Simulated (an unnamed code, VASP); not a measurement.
YN: VASP beside the unnamed code

```
Y N
1.0
     3.35396    0.00000    0.00000
    -1.67698    2.90462    0.00000
     0.00000    0.00000    3.05290
Y N
1 1
Direct
  0.33333 0.66667 0.50000
  0.66667 0.33333 0.00000
```

Alike in both runs: functional PBE; k mesh 6 × 6 × 6; occupations gaussian, width 0.1 eV; no spin polarisation.

The unnamed code relaxed the structure, and its values are those at the end. VASP's run is a single point on that final structure, the one shown.

|  | VASP | unnamed code |
| --- | --- | --- |
| version | VASP 6.6.1 | unnamed code |
| potentials or method | VASP PAW PBE potentials, release 64 (Y_sv, N) | scalar-relativistic, plane waves, PAW |
| plane-wave cutoff (eV) | 520 | 420 |
| valence electrons in the cell | 16 | 16 |

The unnamed code gave:

* gap on the k mesh at the Fermi level (eV): 0.12
* least direct gap on the mesh (eV): 0.12
* pressure (GPa): 0.1

Which values does VASP return?

gap on the k mesh at the Fermi level (eV): 0.13; least direct gap on the mesh (eV): 0.13; pressure (GPa): -0.1.

Time and hardware:

|  | VASP | unnamed code |
| --- | --- | --- |
| wall time | not given | 11 s |
| run on | 1 core | 1 thread |
| processor | AMD EPYC 7R43 (Zen 3) | Arm Neoverse V1 |
| launch command | `mpirun -np 1 vasp_std > vasp.out` | `dft run input.yaml --threads 1 --pin off --max-ram 2048MiB --backend cpu --events-out ev --progress --plain --runs-dir out` |

Each run was timed once on a shared host, so it is rough. The unnamed code's time covers its whole relaxation, of 7 steps. The unnamed code was a development build.
